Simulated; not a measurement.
The guess for Hf₄Si was made by a generator: species swapped into a database cell of MoPd4 (R-3m, No. 166), with Si on the Mo sites and Hf on the Pd sites. Lengths were set from tabulated atomic sizes, so they are only a guess.

```
Hf Si
1.0
     1.49033    0.86044   12.17628
    -1.49033    0.86044   12.17628
     0.00000   -1.72089   12.17628
Hf Si
4 1
Direct
  0.39822 0.39822 0.39822
  0.79960 0.79960 0.79960
  0.20040 0.20040 0.20040
  0.60178 0.60178 0.60178
  0.00000 0.00000 0.00000
```

These are results of an electronic-structure code, DFT PBE, scalar-relativistic, plane waves, PAW, not measurements. Cutoff 420 eV, Gaussian smearing, Γ-centred meshes. Cell and atoms relax first on a coarse mesh, the cell is then made exact in the group found at 0.06 to 0.08 Å, and last on a converged mesh; the steps can't lower the symmetry of their start. No spin polarisation.

A guess keeps its type if space group and coordination stay and the shape of the cell changes little (axis ratios within about 15 %, angles within 6°); the volume may change.

Question: Does it keep its structure type, or change into something else?

Answer: It keeps its type. The symmetry stays R-3m (No. 166). The volume per atom grows by 12.4 %, from 18.7 to 21.1 Å³. The shortest distance goes from 2.93 Å (Hf–Si) to 2.83 Å (Hf–Si). The ratio c/a of the conventional cell changes by a factor of 0.91. Counting neighbours within 15 % of an atom's shortest distance, the start has Hf 12, Si 12 and the end Hf 12, Si 12.

The last run used a 12×12×12 mesh for its 5-atom cell and Gaussian smearing of 0.10 eV. Spin–orbit coupling, which can matter for Hf, is left out. Symmetry constrained the relaxation, so the result can be a saddle point. Another cell of the same search, in P4/nbm, lies 155 meV/atom lower, so this cell isn't the stable form at this level.

Timing: 3 of the runs behind this (PBE cell relaxation; inputs of 5 to 10 atoms) took 21 s to 1.7 min of wall time each, on one thread of AMD EPYC 9R45 (Zen 5). Launch command: `dft run input.yaml --threads 1 --pin off --max-ram 2560MiB --backend cpu --events-out ev --progress --plain --runs-dir out`. The hosts were shared with other jobs. The program was a development build.
